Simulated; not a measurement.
Theory: DFT PBE, scalar-relativistic, plane waves, PAW. Settings: cutoff 420 eV, Γ-centred meshes spaced at most about 0.3 Å⁻¹, and about 0.25 Å⁻¹ or finer for metals (2π included), Gaussian smearing. No spin polarisation.

Each guess is relaxed in cell and atoms at zero pressure, on a coarse mesh first where it starts far from rest and then on a converged one. The steps can't lower the symmetry of the start, but it can rise. Energies are static (0 K, no zero-point motion).

Two unrelaxed guesses for Ca2Ge3N:

A.

```cif
data_structure
_symmetry_space_group_name_H-M 'P6/mmm'
_symmetry_Int_Tables_number 191
_cell_length_a 4.0437
_cell_length_b 4.0437
_cell_length_c 8.7633
_cell_angle_alpha 90.000
_cell_angle_beta 90.000
_cell_angle_gamma 120.000
_cell_volume 124.10
loop_
_atom_site_label
_atom_site_type_symbol
_atom_site_symmetry_multiplicity
_atom_site_Wyckoff_symbol
_atom_site_fract_x
_atom_site_fract_y
_atom_site_fract_z
_atom_site_occupancy
Ca1 Ca 2 d 0.33333 0.66667 0.50000 1
Ge1 Ge 2 e 0.00000 0.00000 0.30523 1
Ge2 Ge 1 b 0.00000 0.00000 0.50000 1
N1 N 1 a 0.00000 0.00000 0.00000 1
```

B.

```cif
data_structure
_symmetry_space_group_name_H-M 'P-6m2'
_symmetry_Int_Tables_number 187
_cell_length_a 4.1376
_cell_length_b 4.1376
_cell_length_c 8.2200
_cell_angle_alpha 90.000
_cell_angle_beta 90.000
_cell_angle_gamma 120.000
_cell_volume 121.87
loop_
_atom_site_label
_atom_site_type_symbol
_atom_site_symmetry_multiplicity
_atom_site_Wyckoff_symbol
_atom_site_fract_x
_atom_site_fract_y
_atom_site_fract_z
_atom_site_occupancy
Ca1 Ca 2 i 0.66667 0.33333 0.24507 1
Ge1 Ge 1 b 0.00000 0.00000 0.50000 1
Ge2 Ge 1 c 0.33333 0.66667 0.00000 1
Ge3 Ge 1 d 0.33333 0.66667 0.50000 1
N1 N 1 a 0.00000 0.00000 0.00000 1
```

Question: Where do they end, and which end is lower?

Answer: B ends lower, by 0.58 eV/atom. A: P6/mmm at 20.7 Å³/atom → P6/mmm at 36.0 Å³/atom; B: P-6m2 at 20.3 Å³/atom → P-6m2 at 20.5 Å³/atom. Counting Ge or N atoms around Ca (for each partner element, those within 1.25 times its shortest distance or 1.15 times the sum of covalent radii, where it is the nearest in units of that sum or under 1.3), the end of A has Ca 3 and the end of B has Ca 12. The end of A holds Ge–Ge units of three or more atoms (shortest 2.54 Å); the end of B holds Ge–Ge nets (shortest 2.40 Å). End of A. Conventional cell: a = 5.395 Å, c = 8.572 Å. Ca is surrounded by 3 Ge at 3.12 Å, 3 Ca at 3.12 Å and 6 Ge at 4.02 Å; Ge on a site of symmetry 6mm is surrounded by 1 N at 1.75 Å, 1 Ge at 2.54 Å, 1 Ge at 3.50 Å and 6 Ca at 4.02 Å; N is surrounded by 2 Ge at 1.75 Å; 1 more site not described. End of B. Conventional cell: a = 4.153 Å, c = 8.249 Å. Ca has 3 Ge at 3.06 Å, 3 N at 3.06 Å and 6 Ge at 3.27 Å; Ge on its first site is surrounded by 3 Ge at 2.40 Å and 6 Ca at 3.27 Å; N is surrounded by 3 Ge at 2.40 Å and 6 Ca at 3.06 Å; 2 more sites not described.

Ends held by symmetry can be saddle points. Neither end is the lowest form computed: that has space group P-3m1 (No. 164) and lies 292 meV/atom below the better end. A magnetic state wasn't ruled out in cells without spin, among them P-6m2, P6/mmm. Some candidate types were left out of the draw beforehand, so a known form may be missing.
